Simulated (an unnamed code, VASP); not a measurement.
**One calculation of Cr, two programs**

```xyz
2
Lattice="0.0000 2.5885 2.5885 2.5885 0.0000 2.5885 2.5885 2.5885 0.0000" Properties=species:S:1:pos:R:3 pbc="T T T"
Cr    0.6471    0.6471    0.6471
Cr    4.5299    4.5299    4.5299
```

Alike in both runs: task single point; functional BLYP; k mesh 12 × 12 × 12; occupations fermi-dirac, width 0.1 eV; no spin polarisation.

|  | VASP | unnamed code |
| --- | --- | --- |
| version | VASP 6.6.1 | unnamed code |
| potentials or method | VASP PAW PBE potentials, release 64 (Cr_pv) | plane waves (420 eV) with PAW, scalar-relativistic |
| plane-wave cutoff (eV) | 520 | 420 |
| valence electrons in the cell | 24 | 28 |

|  | VASP | unnamed code | unnamed code less VASP |
| --- | --- | --- | --- |
| pressure (GPa) | 0.2 | 0.0 | -0.18 |

The two sets of potentials don't hold the same shells in valence.

Caveats: the PAW data sets were made with another functional, which shifts forces and pressure a little (VASP); the run has no spin polarisation. Spin polarisation is off, so any magnetic state and its effect on volume and gap are missing.

How long it took:

|  | VASP | unnamed code |
| --- | --- | --- |
| wall time | not given | 0.9 s |
| run on | 1 core | 2 threads |
| processor | Intel Xeon 6975P-C (Granite Rapids) | Intel Xeon 6975P-C (Granite Rapids) |
| launch command | `mpirun -np 1 vasp_std > vasp.out` | `dft run input.yaml --threads 2 --pin off --max-ram 5120MiB --backend cpu --events-out ev --progress --plain --runs-dir out` |

Each time is that of a single run on a shared host, so it is rough. A time includes anything else that the run computed. The unnamed code was a development build. These times show the scale of the cost.
